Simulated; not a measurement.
Al3GaN4 as one 8-atom ordering (P-4m2) on the zincblende lattice, relaxed with r2SCAN. Space group P-4m2 (No. 115), tetragonal; conventional cell a = 3.115 Å, c = 8.789 Å, 10.66 Å³ an atom. Al has 4 N at 1.89–1.90 Å; N has 4 Al at 1.90 Å; Al has 4 N at 1.90 Å; N has 2 Al at 1.89 Å and 2 Ga at 1.94 Å; Ga has 4 N at 1.94 Å.

```cif
data_structure
_symmetry_space_group_name_H-M 'P 1'
_symmetry_Int_Tables_number 1
_cell_length_a 3.1149
_cell_length_b 3.1149
_cell_length_c 8.7889
_cell_angle_alpha 90.000
_cell_angle_beta 90.000
_cell_angle_gamma 90.000
_cell_volume 85.27
loop_
_atom_site_label
_atom_site_type_symbol
_atom_site_fract_x
_atom_site_fract_y
_atom_site_fract_z
_atom_site_occupancy
Al1 Al 0.00000 0.00000 0.75377 1
N1 N 0.00000 0.50000 0.87677 1
Al2 Al 0.50000 0.50000 0.00000 1
N2 N 0.50000 0.00000 0.12323 1
Al3 Al 0.00000 0.00000 0.24623 1
N3 N 0.00000 0.50000 0.36780 1
Ga1 Ga 0.50000 0.50000 0.50000 1
N4 N 0.50000 0.00000 0.63220 1
```

The questions ask for values computed with an electronic-structure code on this geometry. All values are calculated for a non-magnetic cell, which may be hypothetical.

Task: What gap does PBE give, and where are the band edges?

Result: PBE gives an indirect gap of 3.26 eV, from Γ to M; the least direct gap is 3.38 eV at Γ–Z (0.10 of the way from Γ).

Task: What does PBE+SOC give for the gap (8×8×4 mesh)?

Result: With PBE+SOC the valence top lies at Γ and the conduction bottom at M, 3.25 eV higher; the smallest vertical gap, at Γ–Z (0.10 of the way from Γ), is 3.37 eV. The gap differs by -0.01 eV from PBE's.

Task: How does the gap change from PBE to r2SCAN (8×8×4)?

Result: r2SCAN gives an indirect gap of 3.82 eV, from Γ to M; the least direct gap is 3.94 eV at Γ. The gap differs by +0.56 eV from PBE's.

Task: What does HSE06 give for the gap (6×6×2 mesh)?

Result: HSE06 gives an indirect gap of 4.45 eV, from Γ to M; the least direct gap is 4.57 eV at Γ. The gap differs by +1.19 eV from PBE's.

Task: What does PBE0 give for the gap (6×6×2 mesh)?

Result: PBE0 gives an indirect gap of 5.18 eV, from Γ to M; the least direct gap is 5.30 eV at Γ. The gap differs by +1.92 eV from PBE's.

Only the levels marked +SOC include spin-orbit coupling.

The meshes of the hybrids are coarse, so their gaps aren't converged to the digits shown.

Cost: 7 timed runs behind this (inputs of 8 atoms) took 5.5 to 56 s of wall time each (median 24 s), on 4 threads of Arm Neoverse V1. For example: PBE band structure, 5.5 s; r2SCAN single point, 7.8 s; PBE relaxation, 24 s; r2SCAN relaxation, 24 s; PBE0 single point, 55 s; HSE06 single point, 56 s. Launch command: `dft run input.yaml --threads 4 --pin off --max-ram 6451MiB --backend cpu --events-out ev --progress --plain --runs-dir out`. This isn't a like-for-like benchmark. The hosts were shared with other jobs. The program was a development build.
